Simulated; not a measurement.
Mn, diamond: geometry optimisation

Level of theory: DFT, revPBE, plane waves (420 eV) with PAW, scalar-relativistic. The PAW files were generated under PBE, with cores re-solved for the functional.

k-point mesh 11×11×11, Fermi-Dirac smearing 0.05 eV, starting moments 3.00, -3.00 μB. Cell and atoms relax.

Starting structure:

```cif
data_structure
_symmetry_space_group_name_H-M 'P 1'
_symmetry_Int_Tables_number 1
_cell_length_a 3.5533
_cell_length_b 3.5533
_cell_length_c 3.5533
_cell_angle_alpha 60.000
_cell_angle_beta 60.000
_cell_angle_gamma 60.000
_cell_volume 31.72
loop_
_atom_site_label
_atom_site_type_symbol
_atom_site_fract_x
_atom_site_fract_y
_atom_site_fract_z
_atom_site_occupancy
Mn1 Mn 0.12500 0.12500 0.12500 1
Mn2 Mn 0.87500 0.87500 0.87500 1
```

What cell does the relaxation end in?

Fd-3m (spin ignored) with a = 5.256 Å; 18.14 Å³ per atom against 15.86 at the start (14.4 %).

How much energy does the relaxation gain?

47.5 meV per atom.

Path of the relaxation (the plane waves are chosen anew near the end, which can shift the energy a little):

| step | E − E(final) (meV/atom) | V (Å³/atom) | P (GPa) | max force (eV/Å) |
| --- | --- | --- | --- | --- |
| 0 | 47.46 | 15.862 | 7.77 | 0.000 |
| 1 | 24.29 | 16.449 | 5.08 | 0.000 |
| 2 | 2.19 | 17.685 | 1.04 | 0.000 |
| 3 | 0.98 | 18.033 | 0.18 | 0.000 |
| 4 | 0.96 | 18.106 | 0.01 | 0.000 |
| 5 | 0.02 | 18.106 | 0.09 | 0.000 |
| 6 | 0.02 | 18.145 | 0.01 | 0.000 |
| 7 | 0.00 | 18.145 | 0.00 | 0.000 |

Which magnetic state does it end in?

antiferromagnetic, largest moment 2.48 μB in the atomic sphere; moments 2.48, -2.48 μB.

Run time: the revPBE relaxation behind this (2 atoms in its input) took 36 s on 2 threads of Arm Neoverse V1. The host was shared, and the program was a development build.
